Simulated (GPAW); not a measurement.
# BPt (I4/mmm) in GPAW: single point with PBE

Aim: the single point of BPt with PBE.

Program: GPAW 26.7.0. These are calculated values, not measurements. Logs are shortened: lines on timing, memory, paths and dates and some standing lists are left out, and cuts for length are marked. The log counts tension as positive stress, the text compression.

**1. The structure**

Symmetry: I4/mmm, No. 139, tetragonal system. Conventional cell: a = 3.223 Å, b = 3.223 Å, c = 4.503 Å, α = 90.00°, β = 90.00°, γ = 90.00°. B (site symmetry 4/mmm) is surrounded by 6 Pt at 2.25 to 2.28 Å. Pt (site symmetry 4/mmm) is surrounded by 6 B at 2.25 to 2.28 Å.

The cell was built by a generator and needn't be a form met in nature.

**2. Single point, PBE**

run.py

```python
from ase import Atoms
from ase.dft.bandgap import bandgap
from ase.io import write
from ase.units import GPa
from gpaw import GPAW, PW

atoms = Atoms(['B', 'Pt'],
              cell=[[-1.61131955, 1.61131955, 2.25162652],
                    [1.61131955, -1.61131955, 2.25162652],
                    [1.61131955, 1.61131955, -2.25162652]],
              scaled_positions=[[0.5, 0.5, 0.0],
                                [0.0, 0.0, 0.0]],
              pbc=True)

calc = GPAW(mode=PW(550),
            xc='PBE',
            kpts={'size': (9, 9, 9), 'gamma': True},
            occupations={'name': 'fermi-dirac', 'width': 0.05},
            nbands=20,
            maxiter=120,
            txt='gpaw.txt')
atoms.calc = calc
energy = atoms.get_potential_energy()
forces = atoms.get_forces()
stress = atoms.get_stress()
calc.write('gs.gpw')
write('result.traj', atoms)
print(f'Energy: {energy:.6f} eV')
print('Forces (eV/A):')
print(forces.round(4))
print('Stress (GPa):', (stress / GPa).round(3))
print('Fermi level:', round(calc.get_fermi_level(), 4), 'eV')
print(f'Gap: {bandgap(calc)[0]:.4f} eV, direct: {bandgap(calc, direct=True)[0]:.4f} eV')
```

Potentials or basis: GPAW PAW data sets (gpaw-data 1.2.1), pw.

The run is started by

```console
> OMP_NUM_THREADS=1 python run.py
```

gpaw.txt:

```text
__  _  _
 | _ |_)|_||  |
 |__||  | ||/\| - 26.7.0

Input parameters:
  mode=PW(ecut=550.0),
  kpts=MonkhorstPack(size=(9, 9, 9), gamma=True),
  maxiter=120,
  nbands=20,
  occupations=Occupations(name='fermi-dirac', width=0.05),
  xc=XC(name='PBE')

Diagonalizing LCAO Hamiltonian
Converting LCAO to pw mode

       B

       Pt

Atoms  # Å, Bohr magnetons
|   | symbol |        x |        y |        z |    initial magnetic moments |
|---|--------|----------|----------|----------|-----------------------------|
| 0 |      B | 0.000000 | 0.000000 | 2.251627 | ( 0.0000,  0.0000,  0.0000) |
| 1 |     Pt | 0.000000 | 0.000000 | 0.000000 | ( 0.0000,  0.0000,  0.0000) |

Unit cell  # Å
| periodic |         x |         y |         z |  lengths |     angles |
|----------|-----------|-----------|-----------|----------|------------|
|      yes | -1.611320 |  1.611320 |  2.251627 | 3.203517 | 119.604701 |
|      yes |  1.611320 | -1.611320 |  2.251627 | 3.203517 | 119.604701 |
|      yes |  1.611320 |  1.611320 | -2.251627 | 3.203517 |  90.686053 |

Number of symmetries: 16
Symmetry operations  # r_c * U_cc + t_c -> r_c
|    | kind |            matrix            |
|----|------|------------------------------|
|  0 |  σ   |  1, 1, 1,  0, 0,-1,  0,-1, 0 |
|  1 |  C4  |  1, 1, 1,  0, 0,-1, -1, 0, 0 |
|  2 |  E   |  1, 0, 0,  0, 1, 0,  0, 0, 1 |
|  3 |  σ   |  1, 0, 0,  0, 1, 0, -1,-1,-1 |
|  4 |  σ   |  0, 1, 0,  1, 0, 0,  0, 0, 1 |
|  5 |  C2  |  0, 1, 0,  1, 0, 0, -1,-1,-1 |
|  6 |  C2  |  0, 0, 1, -1,-1,-1,  1, 0, 0 |
|  7 |  S4  |  0, 0, 1, -1,-1,-1,  0, 1, 0 |
|  8 |  C4  |  0, 0,-1,  1, 1, 1,  0,-1, 0 |
|  9 |  σ   |  0, 0,-1,  1, 1, 1, -1, 0, 0 |
| 10 |  σ   |  0,-1, 0, -1, 0, 0,  1, 1, 1 |
| 11 |  C2  |  0,-1, 0, -1, 0, 0,  0, 0,-1 |
| 12 |  C2  | -1, 0, 0,  0,-1, 0,  1, 1, 1 |
| 13 |  i   | -1, 0, 0,  0,-1, 0,  0, 0,-1 |
| 14 |  S4  | -1,-1,-1,  0, 0, 1,  1, 0, 0 |
| 15 |  C2  | -1,-1,-1,  0, 0, 1,  0, 1, 0 |

BZ-sampling:
  Number of BZ points: 729
  Number of IBZ points: 75

  Monkhorst-Pack size: [9, 9, 9]
  Monkhorst-Pack shift: [0, 0, 0]

K-points  # in reciprocal-cell coordinates
|     |                                coordinates |     weight |
|-----|--------------------------------------------|------------|
|   0 | (  0.00000000,   0.00000000,   0.00000000) | 0.00137174 |
|   1 | (  0.11111111,  -0.11111111,   0.00000000) | 0.00548697 |
|   2 | (  0.11111111,  -0.11111111,   0.11111111) | 0.00548697 |
|   3 | (  0.11111111,   0.00000000,   0.00000000) | 0.01097394 |
|   4 | (  0.11111111,   0.11111111,  -0.11111111) | 0.00274348 |
|   5 | (  0.22222222,  -0.22222222,   0.00000000) | 0.00548697 |
|   6 | (  0.22222222,  -0.22222222,   0.11111111) | 0.01097394 |
|   7 | (  0.22222222,  -0.22222222,   0.22222222) | 0.00548697 |
|   8 | (  0.22222222,  -0.11111111,   0.00000000) | 0.02194787 |
|   9 | (  0.22222222,  -0.11111111,   0.11111111) | 0.01097394 |
| ... |                                            |            |
|  74 | (  0.44444444,   0.44444444,   0.44444444) | 0.01097394 |

Plane wave coefficients: 694
Cutoff: 550.0 eV

Spin-components: 1 (collinear spins)
Bands:           20
Projectors:      11
Spin-degeneracy: 2
Datatype:        complex128

Parallelization:
  kpt:    1
  domain: 1
  band:   1

Density:
  Valence electrons: 19.0
  Components: 1
  Grid points: [18 18 18]
  Charge: 0.0  # |e|

Potential:
  Grid points: [18 18 18]

species:
  B:
    name:    Boron
    Z:       5.0
    valence: 3
    core:    2
    charge:  0.0  # [|e|]
    compensation charges:
      type: gauss
      rc: 0.20  # [Å]
      lmax: 2
    cutoffs:
      filter: 1.14  # [Å]
      core: 1.38  # [Å]
    projectors
    | kind |    occ | energy [eV] | rcut [Å] |
    |------|--------|-------------|----------|
    |   2s |  2.000 |      -9.443 |    0.635 |
    |   2p |  1.000 |      -3.606 |    0.635 |
    |    s |        |      17.768 |    0.635 |
    |    p |        |      23.605 |    0.635 |
    |    d |        |       0.000 |    0.635 |

    Using partial waves for B as LCAO basis

  Pt:
    name:    Platinum
    Z:       78.0
    valence: 16
    core:    62
    charge:  0.0  # [|e|]
    compensation charges:
      type: gauss
      rc: 0.41  # [Å]
      lmax: 2
    cutoffs:
      filter: 2.26  # [Å]
      core: 2.26  # [Å]
    projectors
    | kind |    occ | energy [eV] | rcut [Å] |
    |------|--------|-------------|----------|
    |   6s |  1.000 |      -5.628 |    1.307 |
    |   5p |  6.000 |     -56.051 |    1.371 |
    |   6p |  0.000 |      -0.845 |    1.371 |
    |   5d |  9.000 |      -6.153 |    1.307 |
    |    s |        |      21.583 |    1.307 |
    |    d |        |      21.058 |    1.307 |

    Using partial waves for Pt as LCAO basis

Reference energy: -501044.852335  # eV

eigensolver:
  PPCG
  Converge bands: occupied
  niter=2

density mixing:
  MSR1-Mixer
  Pratt-step length: 0.05
  Maximum mixing coefficient: 0.75
  Old densities: 10
  SVD Regularization: 0.005
  Good broyden scale: 1.0
  Trust region scale: 1.0
  Backstep threshold: 4.0
  History deletion threshold: 6.0
  Fourier metric: weight=20.0, sigma=0.015

occupation numbers:
  Fermi-Dirac:
    width: 0.0500  # eV

poisson solver:
  ecut: 4400.0  # eV

xc functional:
  name: PBE with 2 nearest neighbor stencil

convergence criteria:
- Maximum [total energy] change in last 3 cyles: 0.0005 eV / valence electron
- Maximum integral of absolute [dens]ity change: 0.0001 electrons / valence electron
- Maximum integral of absolute [eigenst]ate change: 4e-08 eV^2 / valence electron
maximum number of iterations: 120

SCF iterations
|iter     | |      energy | eigst |  dens |
|---------|-|-------------|-------|-------|
|iter:   1| |  -13.804881 | +0.11 |       |
|iter:   2| |  -13.366597 | -2.45 | -0.99 |
|iter:   3| |  -12.511169 | -1.87 | -1.07 |
|iter:   4| |  -12.502317 | -3.49 | -1.99 |
|iter:   5| |  -12.499733 | -3.10 | -2.21 |
|iter:   6| |  -12.499991c| -4.65 | -3.08 |
|iter:   7| |  -12.500058c| -5.14 | -3.42 |
|iter:   8| |  -12.500059c| -6.99 | -4.07c|
|iter:   9| |  -12.500058c| -7.67c| -4.50c|

Converged in 9 steps
Energy contributions relative to reference atoms: (reference = -501044.852335)

Energy contributions:
  Kinetic:          -1.836045
  Coulomb:           0.146674
  Zero:             -0.510962
  External:          0.000000
  Xc:              -10.294595
  Entropy:          -0.010259
  Spinorbit:         0.000000
  ----------------------------
  Free energy:     -12.505188
  Extrapolated:    -12.500058

dipole moment: (-8.009037, -8.009037, -4.251608)  # |e|*Ang

Fermi level: 11.075
Eigenvalues  # (at kpt = [0.000, 0.000, 0.000])
| band index |      eig [eV] | occ [0-2] |
|------------|---------------|-----------|
|          0 |       -42.321 |     2.000 |
|          1 |       -42.303 |     2.000 |
|          2 |       -42.303 |     2.000 |
|          3 |        -1.480 |     2.000 |
|          4 |         6.775 |     2.000 |
|          5 |         6.775 |     2.000 |
[... 9 lines left out ...]
|         15 |        29.981 |     0.000 |
|         16 |        29.981 |     0.000 |
|        ... |               |           |
|         19 |        32.828 |     0.000 |

No gap
No difference between direct/indirect transitions

Forces  # eV/Ang
|        x |        y |        z |
|----------|----------|----------|
| -0.00000 | -0.00000 | -0.00000 |  # B    0
|  0.00000 |  0.00000 |  0.00000 |  # Pt   1

Stress tensor  # eV/Ang^3
|        x |        y |         z |
|----------|----------|-----------|
| 0.008036 | 0.000000 |  0.000000 |
| 0.000000 | 0.008036 |  0.000000 |
| 0.000000 | 0.000000 | -0.002026 |

# Writing to gs.gpw (mode='')
```

It took 40 s on 1 thread of Arm Neoverse N1, shared host; peak memory 0.15 GiB.

These settings aren't checked as converged: the numbers below hold their error.

Results:

- Free energy: -12.5052 eV
- Pressure: -0.8 GPa
- Band gap on the k mesh: none (metal or under the smearing width)

Caveat: the cutoff is short for stress and forces, so pressures can be off by a GPa or more.
